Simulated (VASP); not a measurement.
BeSe, 2 atoms in the cell. It takes space group Fm-3m (No. 225, cubic). Conventional cell: a = 5.073 Å, b = 5.073 Å, c = 5.073 Å, α = 90.00°, β = 90.00°, γ = 90.00°. Be (site symmetry m-3m) has 6 Se at 2.54 Å as nearest neighbours. Around Se (site symmetry m-3m) lie 6 Be at 2.54 Å. The cell was built by a generator and needn't be a form met in nature. The cell isn't the ideal one: hydrostatic strain +3.2%.

| Item | Value |
| --- | --- |
| Program | VASP 6.6.1 |
| Task | single point |
| Functional | PBE |
| Potentials or basis | VASP PAW PBE potentials, release 64 (Be, Se) |
| Cutoff | 520 eV |
| k mesh | 10 × 10 × 10 |
| Occupations | fermi-dirac, width 0.02 eV |
| Spin | no spin polarisation |
| Dipole correction | no |
| Further INCAR settings | ALGO = Fast; EDIFF = 1e-06; NBANDS = 11 |

Potentials or basis: VASP PAW PBE potentials, release 64 (Be, Se).

The run is started by

```bash
$ cat potpaw_PBE.64/Be/POTCAR potpaw_PBE.64/Se/POTCAR > POTCAR
$ mpirun -np 1 vasp_std > vasp.out
```

Hardware: 1 thread of Intel(R) Xeon(R) Platinum 8259CL CPU @ 2.50GHz (Skylake/Cascade Lake), on a shared host.

Task: How long does it take, and how much memory?

Result: Wall time 18 s on 1 thread of Intel(R) Xeon(R) Platinum 8259CL CPU @ 2.50GHz (Skylake/Cascade Lake), with other jobs on the host, peak memory 0.16 GiB. Counts: scf iterations 11, k points 47.
